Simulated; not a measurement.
Structures of BTe₃: which is lowest?

Plane-wave DFT with scalar-relativistic PAW potentials, cutoff 420 eV, Γ-centred meshes chosen by cell and gap, Gaussian smearing with energies taken to zero width. Every cell was relaxed (cell and atoms) in a run of its own, within the symmetry of its start. Functional: PBE.

Relaxed structures (starts from databases or built by putting these elements on another compound's sites):
A. P6_3/mmc, 8 atoms in the computed cell, a = 4.391 Å, c = 13.560 Å; sites (symmetry × multiplicity) B -6m2 × 2, Te -6m2 × 2 + 3m. × 4; start: built
B. Pm-3m, 4 atoms in the computed cell, a = 4.633 Å; sites (symmetry × multiplicity) B m-3m × 1, Te 4/mm.m × 3; start: built

Rank them by energy. Could pressure change the order?

```tsv
structure	group	E − E(lowest) (meV/atom)	V (Å³/atom)	gap on mesh (eV)
A	P6_3/mmc	0.0	28.31	0.00
B	Pm-3m	559	24.86	0.00
```

A is lowest, 559 meV/atom under B. B is denser by 3.44 Å³/atom, so pressure favours it: ΔE/ΔV, with ΔE in eV and 1 eV/Å³ = 160.2 GPa, gives about 26 GPa for equal enthalpy if both cells were rigid; at such pressures compression changes ΔV much, so this is a scale only. Other structures may lie lower than all of these, and vibrations aren't counted.

Spin-orbit coupling is left out, which matters for the bands of heavy elements.

Of two timed runs behind this (PBE cell relaxation; inputs of 4 to 8 atoms), the shorter took 46 s of wall time and the longer 2.6 min, on one thread of Arm Neoverse V1 or Intel Xeon 6975P-C (Granite Rapids). Launch command: `dft run input.yaml --threads 1 --pin off --max-ram 2560MiB --backend cpu --events-out ev --progress --plain --runs-dir out`. The hosts were shared, and the program was a development build.
